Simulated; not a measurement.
The calculation used DFT PBE, scalar-relativistic, plane waves, PAW. Settings: cutoff 420 eV, Γ-centred meshes spaced at most about 0.3 Å⁻¹, and about 0.25 Å⁻¹ or finer for metals (2π included), Gaussian smearing. No spin polarisation.

All energies are static (0 K, no zero-point motion).

Question: Order these relaxed structures of TiAl3F by energy, lowest first, with the energy over the lowest of them.
1.

Space group Cmmm (No. 65). a = 4.867 Å, b = 9.045 Å, c = 5.217 Å, α = 90.00°, β = 90.00°, γ = 90.00°
```
atom  site  symmetry       x       y       z
  Ti    2a       mmm  0.0000  0.0000  0.0000
  Al    4i       m2m  0.5000  0.2135  0.0000
  Al    2d       mmm  0.0000  0.0000  0.5000
   F    2b       mmm  0.5000  0.0000  0.0000
```

2.

Space group P6/mmm (No. 191). a = 5.555 Å, b = 5.555 Å, c = 3.854 Å, α = 90.00°, β = 90.00°, γ = 120.00°
| atom | site | symmetry | x | y | z |
| --- | --- | --- | --- | --- | --- |
| Ti | 1a | 6/mmm | 0.0000 | 0.0000 | 0.0000 |
| Al | 3f | mmm | 0.5000 | 0.0000 | 0.0000 |
| F | 1b | 6/mmm | 0.0000 | 0.0000 | 0.5000 |

Answer: 2 (0 meV/atom), 1 (516 meV/atom). Counting Al or Ti atoms around F (for each partner element, those within 1.25 times its shortest distance or 1.15 times the sum of covalent radii, where it is the nearest in units of that sum or under 1.3): cell 2 has F 2; cell 1 has F 4. Both come from invented guesses.

Cells relaxed within their symmetry can be saddle points. Some types were kept out of the candidates beforehand, so the set may lack a known form.
